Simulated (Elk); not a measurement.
Run on Fe (bcc type): DFT, PBEsol, all-electron APW+lo, Dirac cores, scalar-relativistic bands (Elk 11.2.3 with local patches).

The cell is held at a set volume and isn't relaxed, so it needn't be at zero pressure.

Command: `OMP_NUM_THREADS=2 elk` It took 6.6 min on 2 threads of Arm Neoverse V1 (shared host), peak memory 0.38 GiB.

```
tasks
  0
  10

xctype
  22

rgkmax
  7.0

gmaxvr
  12.0

lmaxapw
  8

lmaxo
  6

lmaxi
  3

nrmtscf
  1.5

nempty
  12

epspot
  1e-06

epsengy
  1e-05

maxscl
  120

lradstp
  4

swidth
  0.003

reducebf
  0.5

spinpol
  .true.

sppath
  './'

avec
  -5.35286068681 5.35286068681 5.35286068681
  5.35286068681 -5.35286068681 5.35286068681
  5.35286068681 5.35286068681 -5.35286068681

atoms
  1
  'Fe.in'
  8
  0.000000000000 0.000000000000 0.000000000000   0.000 0.000 -0.500
  0.000000000000 0.000000000000 0.500000000000   0.000 0.000 -0.500
  0.000000000000 0.500000000000 0.000000000000   0.000 0.000 -0.500
  0.000000000000 0.500000000000 0.500000000000   0.000 0.000 -0.500
  0.500000000000 0.000000000000 0.000000000000   0.000 0.000 -0.500
  0.500000000000 0.000000000000 0.500000000000   0.000 0.000 -0.500
  0.500000000000 0.500000000000 0.000000000000   0.000 0.000 -0.500
  0.500000000000 0.500000000000 0.500000000000   0.000 0.000 -0.500

ngridk
  7 7 7

wplot
  150 100 1
  -0.45 0.75
```

Muffin-tin radii in the species files: Fe 2.20 bohr.

INFO.OUT (atomic units):

```
┌─────────────────────────┐
│ Elk code version 11.2.3 │
└─────────────────────────┘
All units are atomic (Hartree, Bohr, etc.)
┌─────────────────────────────────────────────────┐
│ Ground-state run starting from atomic densities │
└─────────────────────────────────────────────────┘
Lattice vectors :
  -5.352860687       5.352860687       5.352860687
   5.352860687      -5.352860687       5.352860687
   5.352860687       5.352860687      -5.352860687
Reciprocal lattice vectors :
  0.1315272494E-16  0.5868997602      0.5868997602
  0.5868997602      0.1315272494E-16  0.5868997602
  0.5868997602      0.5868997602      0.1315272494E-16
Unit cell volume      :    613.5045856
Brillouin zone volume :   0.4043168043
Muffin-tin inner radius fraction :   0.1000000000E-01
Nuclei treated as point charges
Species : 1 (Fe)
 parameters loaded from : Fe.in
 name : iron
 nuclear charge    :   -26.00000000
 electronic charge :    26.00000000
 atomic mass :    101799.2075
 muffin-tin radius :    2.200000000
 number of radial points in muffin-tin :    749
 inner part over the whole radius :   0.9188483670E-02
 number on inner part of muffin-tin    :    529
 approximate nuclear radius :   0.7160107270E-04
 number of mesh points to nuclear radius :    264
 atomic positions (lattice), magnetic fields (Cartesian) :
  1 :   0.00000000  0.00000000  0.00000000    0.00000000  0.00000000 -0.50000000
  2 :   0.00000000  0.00000000  0.50000000    0.00000000  0.00000000 -0.50000000
  3 :   0.00000000  0.50000000  0.00000000    0.00000000  0.00000000 -0.50000000
  4 :   0.00000000  0.50000000  0.50000000    0.00000000  0.00000000 -0.50000000
  5 :   0.50000000  0.00000000  0.00000000    0.00000000  0.00000000 -0.50000000
  6 :   0.50000000  0.00000000  0.50000000    0.00000000  0.00000000 -0.50000000
  7 :   0.50000000  0.50000000  0.00000000    0.00000000  0.00000000 -0.50000000
  8 :   0.50000000  0.50000000  0.50000000    0.00000000  0.00000000 -0.50000000
Total number of atoms per unit cell :    8
Total muffin-tin volume :    356.8179048
 ratio of muffin-tin to unit cell volume :   0.5816059296
Spin treatment :
 spin-polarised
 global magnetic field (Cartesian) :    0.000000000       0.000000000       0.000000000
 collinear magnetisation in z-direction
Number of Bravais lattice symmetries :   48
Number of crystal symmetries         :  384
Crystal has inversion symmetry
Real symmetric eigensolver will be used
k-point grid :      7     7     7
k-point offset :    0.000000000       0.000000000       0.000000000
k-point set is reduced with full crystal symmetry group
Total number of k-points :       20
Muffin-tin radius times maximum |G+k| :    7.000000000
 using average radius
Maximum |G+k| for APW functions       :    3.181818182
Maximum (1/2)|G+k|²                   :    5.061983471
Maximum |G| for potential and density :    12.00000000
Constant for pseudocharge density :    7
 order of it for each species :   14
 order of it for pair densities of each species (exact exchange by exxq0 0: 14) :   10
Radial integration step length :    4
G-vector grid sizes :     36    36    36
Number of G-vectors :    17957
Maximum angular momentum used for
 APW functions            :    8
 outer part of muffin-tin :    6
 inner part of muffin-tin :    3
Total nuclear charge    :   -208.0000000
Total core charge       :    80.00000000
Total valence charge    :    128.0000000
Total excess charge     :    0.000000000
Total electronic charge :    208.0000000
Effective Wigner radius, rₛ :   0.8896556809
Number of empty states         :     96
Total number of valence states :    322
Total number of core states    :     80
Third-order local-orbitals added for an l without core states : T
Total number of local-orbitals :    184
Exchange-correlation functional :     22     0     0
 PBEsol, Phys. Rev. Lett. 100, 136406 (2008)
 gradient requirement :    1
 generalised gradient approximation (GGA)
Smearing type :    3
 Fermi-Dirac
Smearing width :   0.3000000000E-02
Effective electronic temperature (K) :    947.3250744
Mixing type :    3
 Broyden mixing, J. Phys. A: Math. Gen. 17, L317 (1984)
Kohn-Sham potential initialised from atomic data
┌──────────────────────────────┐
│ Self-consistent loop started │
└──────────────────────────────┘
┌─────────────────┐
│ Loop number : 1 │
└─────────────────┘
Energies :
 Fermi                       :     0.24898566673941
 sum of occupied eigenvalues :     -5894.7051177142
 electron kinetic            :      10291.166701969
 core electron kinetic       :      9185.3279484091
 Coulomb                     :     -20028.747887715
 Coulomb potential           :     -15623.301438463
 nuclear-nuclear             :     -1838.3604205303
 electron-nuclear            :     -20828.634603932
 Hartree                     :      2638.2471367473
 Madelung                    :     -12217.097168484
 xc potential                :     -561.55916899623
 xc effective B-field        :    -0.91391426741859
 external B-field            :      0.0000000000000
 exchange                    :     -425.60282666428
 correlation                 :     -11.010912772351
 electron entropic           :    -0.65194313460836E-02
 total energy                :     -10174.201444615
 (external B-field energy excluded from total)
Density of states at Fermi energy :    219.4883595
 (states/Hartree/unit cell)
Estimated indirect band gap :   0.4727807057E-03
 from k-point 7 to k-point 1
Estimated direct band gap   :   0.1274184176E-02
 at k-point 5
Charges :
 core                        :    80.00000000
 valence                     :    128.0000000
 interstitial                :    11.50412757
 muffin-tins (core leakage)
[... lines left out ...]
[... loops left out ...]
┌──────────────────┐
│ Loop number : 20 │
└──────────────────┘
Energies :
 Fermi                       :     0.33670463497707
 sum of occupied eigenvalues :     -5880.5317535767
 electron kinetic            :      10309.516670064
 core electron kinetic       :      9186.1874953031
 Coulomb                     :     -20044.562742095
 Coulomb potential           :     -15616.337986852
 nuclear-nuclear             :     -1838.3604205303
 electron-nuclear            :     -20867.521779096
 Hartree                     :      2661.3194575310
 Madelung                    :     -12236.393748669
 xc potential                :     -572.87995494348
 xc effective B-field        :    -0.83048577851015
 external B-field            :      0.0000000000000
 exchange                    :     -427.01256921615
 correlation                 :     -11.021264571994
 electron entropic           :    -0.58741604532681E-02
 total energy                :     -10173.085779980
 (external B-field energy excluded from total)
Density of states at Fermi energy :    193.2082033
 (states/Hartree/unit cell)
Estimated indirect band gap :   0.7652811052E-03
 from k-point 5 to k-point 13
Estimated direct band gap   :   0.3759719883E-02
 at k-point 5
Charges :
 core                        :    80.00000000
 valence                     :    128.0000000
 interstitial                :    10.80474887
 muffin-tins (core leakage)
  species : 1 (Fe)
   atom 1                    :    24.64940639     ( -0.7572778458E-06)
   atom 2                    :    24.64940639     ( -0.7572778458E-06)
   atom 3                    :    24.64940639     ( -0.7572778458E-06)
   atom 4                    :    24.64940639     ( -0.7572778458E-06)
   atom 5                    :    24.64940639     ( -0.7572778458E-06)
   atom 6                    :    24.64940639     ( -0.7572778458E-06)
   atom 7                    :    24.64940639     ( -0.7572778458E-06)
   atom 8                    :    24.64940639     ( -0.7572778458E-06)
 total in muffin-tins        :    197.1952511
 total calculated charge     :    207.9990590
 total charge                :    208.0000000
 error                       :   0.9410433607E-03
Moments :
 interstitial                :  -0.2593074375
 muffin-tins
  species : 1 (Fe)
   atom 1                    :    2.209587871
   atom 2                    :    2.209587871
   atom 3                    :    2.209587871
   atom 4                    :    2.209587871
   atom 5                    :    2.209587871
   atom 6                    :    2.209587871
   atom 7                    :    2.209587871
   atom 8                    :    2.209587871
 total in muffin-tins        :    17.67670296
 total moment                :    17.41739553
RMS change in Kohn-Sham potential (target) :   0.6896268020E-07 (  0.1000000000E-05)
Absolute change in total energy (target)   :   0.7243163054E-05 (  0.1000000000E-04)
Convergence targets achieved
┌──────────────────┐
│ Loop number : 21 │
└──────────────────┘
Energies :
 Fermi                       :     0.33670462867144
 sum of occupied eigenvalues :     -5880.5317473817
 electron kinetic            :      10309.516670032
 core electron kinetic       :      9186.1874968727
 Coulomb                     :     -20044.562738740
 Coulomb potential           :     -15616.337986606
 nuclear-nuclear             :     -1838.3604205303
 electron-nuclear            :     -20867.521772179
 Hartree                     :      2661.3194539685
 Madelung                    :     -12236.393745437
 xc potential                :     -572.87994747030
 xc effective B-field        :    -0.83048666274712
 external B-field            :      0.0000000000000
 exchange                    :     -427.01256947409
 correlation                 :     -11.021264526848
 electron entropic           :    -0.58741589906342E-02
 total energy                :     -10173.085776868
 (external B-field energy excluded from total)
Density of states at Fermi energy :    193.2081654
 (states/Hartree/unit cell)
Estimated indirect band gap :   0.7652121053E-03
 from k-point 5 to k-point 13
Estimated direct band gap   :   0.3759650887E-02
 at k-point 5
Charges :
 core                        :    80.00000000
 valence                     :    128.0000000
 interstitial                :    10.80474909
 muffin-tins (core leakage)
  species : 1 (Fe)
   atom 1                    :    24.64940636     ( -0.7572778262E-06)
   atom 2                    :    24.64940636     ( -0.7572778262E-06)
   atom 3                    :    24.64940636     ( -0.7572778262E-06)
   atom 4                    :    24.64940636     ( -0.7572778262E-06)
   atom 5                    :    24.64940636     ( -0.7572778262E-06)
   atom 6                    :    24.64940636     ( -0.7572778262E-06)
   atom 7                    :    24.64940636     ( -0.7572778262E-06)
   atom 8                    :    24.64940636     ( -0.7572778262E-06)
 total in muffin-tins        :    197.1952509
 total calculated charge     :    207.9990590
 total charge                :    208.0000000
 error                       :   0.9410437239E-03
Moments :
 interstitial                :  -0.2593110648
 muffin-tins
  species : 1 (Fe)
   atom 1                    :    2.209588695
   atom 2                    :    2.209588695
   atom 3                    :    2.209588695
   atom 4                    :    2.209588695
   atom 5                    :    2.209588695
   atom 6                    :    2.209588695
   atom 7                    :    2.209588695
   atom 8                    :    2.209588695
 total in muffin-tins        :    17.67670956
 total moment                :    17.41739849
┌──────────────────────────────┐
│ Self-consistent loop stopped │
└──────────────────────────────┘
Wrote STATE.OUT
```

EVALCORE.OUT:

```
Species :    1 (Fe), atom :    1
 n =  1, l =  0, k =  1 :   -256.2892689    
 n =  2, l =  0, k =  1 :   -29.48425082    
 n =  2, l =  1, k =  1 :   -25.35046472    
 n =  2, l =  1, k =  2 :   -24.89246946    
Species :    1 (Fe), atom :    2
 n =  1, l =  0, k =  1 :   -256.2892689    
 n =  2, l =  0, k =  1 :   -29.48425082    
 n =  2, l =  1, k =  1 :   -25.35046472    
 n =  2, l =  1, k =  2 :   -24.89246946    
Species :    1 (Fe), atom :    3
 n =  1, l =  0, k =  1 :   -256.2892689    
 n =  2, l =  0, k =  1 :   -29.48425082    
 n =  2, l =  1, k =  1 :   -25.35046472    
 n =  2, l =  1, k =  2 :   -24.89246946    
Species :    1 (Fe), atom :    4
 n =  1, l =  0, k =  1 :   -256.2892689    
 n =  2, l =  0, k =  1 :   -29.48425082    
 n =  2, l =  1, k =  1 :   -25.35046472    
 n =  2, l =  1, k =  2 :   -24.89246946    
Species :    1 (Fe), atom :    5
 n =  1, l =  0, k =  1 :   -256.2892689    
 n =  2, l =  0, k =  1 :   -29.48425082    
 n =  2, l =  1, k =  1 :   -25.35046472    
 n =  2, l =  1, k =  2 :   -24.89246946    
Species :    1 (Fe), atom :    6
 n =  1, l =  0, k =  1 :   -256.2892689    
 n =  2, l =  0, k =  1 :   -29.48425082    
 n =  2, l =  1, k =  1 :   -25.35046472    
 n =  2, l =  1, k =  2 :   -24.89246946    
Species :    1 (Fe), atom :    7
 n =  1, l =  0, k =  1 :   -256.2892689    
 n =  2, l =  0, k =  1 :   -29.48425082    
 n =  2, l =  1, k =  1 :   -25.35046472    
 n =  2, l =  1, k =  2 :   -24.89246946    
Species :    1 (Fe), atom :    8
 n =  1, l =  0, k =  1 :   -256.2892689    
 n =  2, l =  0, k =  1 :   -29.48425082    
 n =  2, l =  1, k =  1 :   -25.35046472    
 n =  2, l =  1, k =  2 :   -24.89246946
```

Next run (hole of 1 electron in 2s of atom 1 (Fe)), as changes to the input before:

```diff
# blocks are written on one line here
+  2
+  'Fe_h1.in'
+  0.000000000000 0.000000000000 0.000000000000   0.000 0.000 -0.500
-  8
-  0.000000000000 0.000000000000 0.000000000000   0.000 0.000 -0.500
+  7
```

Fe_h1.in (head):

```
 'Fe_h1'    : spsymb
  -26.0000    : spzn
  0.392232E-06    2.2000    41.3132    500    : rminsp, rmt, rmaxsp, nrmt
  10                                        : nstsp
   1   0   1   2.00000  T    : nsp, lsp, ksp, occsp, spcore
   2   0   1   1.00000  T
   2   1   1   2.00000  T
   2   1   2   4.00000  T
   3   0   1   2.00000  F
   3   1   1   2.00000  F
   3   1   2   4.00000  F
   3   2   2   4.00000  F
   3   2   3   3.00000  F
   4   0   1   2.00000  F
```

Last loop:

```
Loop number : 33
Energies :
 Fermi                       :     0.33502053313014
 sum of occupied eigenvalues :     -5864.4142930613
 electron kinetic            :      10278.316545253
 core electron kinetic       :      9134.8863308319
 Coulomb                     :     -19984.437323415
 Coulomb potential           :     -15570.889633480
 nuclear-nuclear             :     -1838.3604205303
 electron-nuclear            :     -20793.020978860
 Hartree                     :      2646.9440759759
 Madelung                    :     -12198.992506675
 xc potential                :     -570.93775200992
 xc effective B-field        :    -0.90345722183427
 external B-field            :      0.0000000000000
 exchange                    :     -425.59514111738
 correlation                 :     -11.014041389208
 electron entropic           :    -0.45612152001367E-02
 total energy                :     -10142.734521883
 (external B-field energy excluded from total)
Density of states at Fermi energy :    149.5658413
 (states/Hartree/unit cell)
Estimated indirect band gap :   0.2390249447E-03
 from k-point 5 to k-point 3
Estimated direct band gap   :   0.1448164858E-02
 at k-point 2
Charges :
 core                        :    79.00000000
 valence                     :    129.0000000
 interstitial                :    10.67422791
 muffin-tins (core leakage)
  species : 1 (Fe_h1)
   atom 1                    :    24.81877483     ( -0.6815549369E-06)
  species : 2 (Fe)
   atom 1                    :    24.63272368     ( -0.7572777605E-06)
   atom 2                    :    24.63272368     ( -0.7572777605E-06)
   atom 3                    :    24.65870085     ( -0.7572774621E-06)
   atom 4                    :    24.63272368     ( -0.7572777605E-06)
   atom 5                    :    24.65870085     ( -0.7572774621E-06)
   atom 6                    :    24.65870085     ( -0.7572774621E-06)
   atom 7                    :    24.63272368     ( -0.7572777605E-06)
 total in muffin-tins        :    197.3257721
 total calculated charge     :    207.9990217
 total charge                :    208.0000000
 error                       :   0.9782683245E-03
Moments :
 interstitial                :  -0.2852789765
 muffin-tins
  species : 1 (Fe_h1)
   atom 1                    :    1.726343548
  species : 2 (Fe)
   atom 1                    :    2.464080097
   atom 2                    :    2.464080097
   atom 3                    :    2.272951786
   atom 4                    :    2.464080097
   atom 5                    :    2.272951786
   atom 6                    :    2.272951786
   atom 7                    :    2.464080097
 total in muffin-tins        :    18.40151930
 total moment                :    18.11624032
Wrote STATE.OUT
```

EVALCORE.OUT:

```
Species :    1 (Fe_h1), atom :    1
 n =  1, l =  0, k =  1 :   -258.3714795    
 n =  2, l =  0, k =  1 :   -30.54650573    
 n =  2, l =  1, k =  1 :   -26.56949395    
 n =  2, l =  1, k =  2 :   -26.09798629    
Species :    2 (Fe), atom :    1
 n =  1, l =  0, k =  1 :   -256.2930547    
 n =  2, l =  0, k =  1 :   -29.48765796    
 n =  2, l =  1, k =  1 :   -25.35389813    
 n =  2, l =  1, k =  2 :   -24.89590068    
Species :    2 (Fe), atom :    2
 n =  1, l =  0, k =  1 :   -256.2930547    
 n =  2, l =  0, k =  1 :   -29.48765796    
 n =  2, l =  1, k =  1 :   -25.35389813    
 n =  2, l =  1, k =  2 :   -24.89590068    
Species :    2 (Fe), atom :    3
 n =  1, l =  0, k =  1 :   -256.2887260    
 n =  2, l =  0, k =  1 :   -29.48308480    
 n =  2, l =  1, k =  1 :   -25.34936241    
 n =  2, l =  1, k =  2 :   -24.89136187    
Species :    2 (Fe), atom :    4
 n =  1, l =  0, k =  1 :   -256.2930547    
 n =  2, l =  0, k =  1 :   -29.48765796    
 n =  2, l =  1, k =  1 :   -25.35389813    
 n =  2, l =  1, k =  2 :   -24.89590068    
Species :    2 (Fe), atom :    5
 n =  1, l =  0, k =  1 :   -256.2887260    
 n =  2, l =  0, k =  1 :   -29.48308480    
 n =  2, l =  1, k =  1 :   -25.34936241    
 n =  2, l =  1, k =  2 :   -24.89136187    
Species :    2 (Fe), atom :    6
 n =  1, l =  0, k =  1 :   -256.2887260    
 n =  2, l =  0, k =  1 :   -29.48308480    
 n =  2, l =  1, k =  1 :   -25.34936241    
 n =  2, l =  1, k =  2 :   -24.89136187    
Species :    2 (Fe), atom :    7
 n =  1, l =  0, k =  1 :   -256.2930547    
 n =  2, l =  0, k =  1 :   -29.48765796    
 n =  2, l =  1, k =  1 :   -25.35389813    
 n =  2, l =  1, k =  2 :   -24.89590068
```

Other magnetic orders may lie lower. Elk's basis wasn't converged run by run.
